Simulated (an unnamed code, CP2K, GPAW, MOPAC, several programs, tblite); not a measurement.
**Ga₂AsP (ordering on zincblende) from semi-empirical methods to plane-wave DFT**

An ordered 4-atom cell of Ga₂AsP on the zincblende lattice (R3m), relaxed with r2SCAN in the unnamed code, was computed with several methods. The symmetry is R3m (No. 160, trigonal); conventional cell a = 3.930 Å, c = 19.260 Å, 21.47 Å³ an atom. Around P lie 4 Ga at 2.36–2.39 Å; around As lie 4 Ga at 2.42–2.45 Å; around Ga lie 3 P at 2.39 Å and 1 As at 2.45 Å; around Ga lie 1 P at 2.36 Å and 3 As at 2.42 Å. No spin polarisation and no zero-point or thermal motion; the cell was built from a prototype and may be hypothetical.

```cif
data_structure
_symmetry_space_group_name_H-M 'R3m:H'
_symmetry_Int_Tables_number 160
_cell_length_a 3.9299
_cell_length_b 3.9299
_cell_length_c 19.2599
_cell_angle_alpha 90.000
_cell_angle_beta 90.000
_cell_angle_gamma 120.000
_cell_volume 257.59
loop_
_atom_site_label
_atom_site_type_symbol
_atom_site_symmetry_multiplicity
_atom_site_Wyckoff_symbol
_atom_site_fract_x
_atom_site_fract_y
_atom_site_fract_z
_atom_site_occupancy
P1 P 3 a 0.00000 0.00000 0.00005 1
As1 As 3 a 0.33333 0.66667 0.16654 1
Ga1 Ga 3 a 0.33333 0.66667 0.03928 1
Ga2 Ga 3 a 0.66667 0.33333 0.21080 1
```

Gaps and times are for a single point on this cell; volume and bulk modulus come from each method's own relaxation or energy curve at fixed shape, which is too stiff where a cell has free coordinates or axes. Times are rough, from shared hosts (Arm Neoverse V1), and each method has its own mesh and cell size. A double dagger marks a value from a curve with shape and coordinates held. PM6 (MOPAC): levels, charges or heat of formation failed a check of plausibility, so no values are given. PM6 (MOPAC), PM7 (MOPAC), GFN1-xTB (tblite), GFN2-xTB (tblite) treat a cluster of cells at its zone centre, which samples few k points: where these miss a band edge, the gap comes out too large for that reason alone. Gaps from k meshes are read at a limited set of points (mesh, symmetry points, PBE's band edges), so each method's own least gap may be somewhat smaller. xTB and the PM methods were fitted mostly to molecules, and can miss a solid's gap by electronvolts. Minimal bases can be far off for gaps. GLLB-SC's gap includes the derivative discontinuity. d marks a direct gap, i an indirect one (no mark: not told apart), a dash a value that wasn't computed or didn't pass its checks.

```
                              method              kind  gap (eV)  own volume (Å³/atom)  bulk modulus (GPa)  atoms computed  processor time
light PBE (260 eV and a coarse mesh)  light plane-wave    1.00 d                     –                   –               4           3.1 s
              PBE/single zeta (GPAW)       small basis    1.04 d                     –                   –               4               –
                   GFN1-xTB (tblite)     tight binding      0.48                     –                   –             108               –
                   GFN2-xTB (tblite)     tight binding      2.22                     –                   –             108               –
                                 PBE         semilocal    1.00 d                 22.24                 69‡               4            20 s
                         PM7 (MOPAC)    semi-empirical      5.77                     –                   –             108               –
                         PM6 (MOPAC)    semi-empirical         –                     –                   –             108               –
                      PBE/SZV (CP2K)       small basis    1.32 d                     –                   –               4               –
                      GLLB-SC (GPAW)   model potential      1.78                     –                   –               4               –
                              r2SCAN         semilocal    1.46 d                 21.47                 80‡               4            46 s
                     PBE/DZVP (CP2K)       small basis    0.95 d                     –                   –               4               –
```

Against r2SCAN (1.46 eV) and with closed or daggered gaps left aside, the nearest gap at the points sampled is that of PBE/SZV (CP2K) (-0.14 eV) and the farthest that of PM7 (MOPAC) (+4.31 eV). r2SCAN is only a yardstick of convenience: semilocal gaps usually lie below measured ones, which GLLB-SC and hybrids aim to mend.

Spin-orbit coupling is left out.
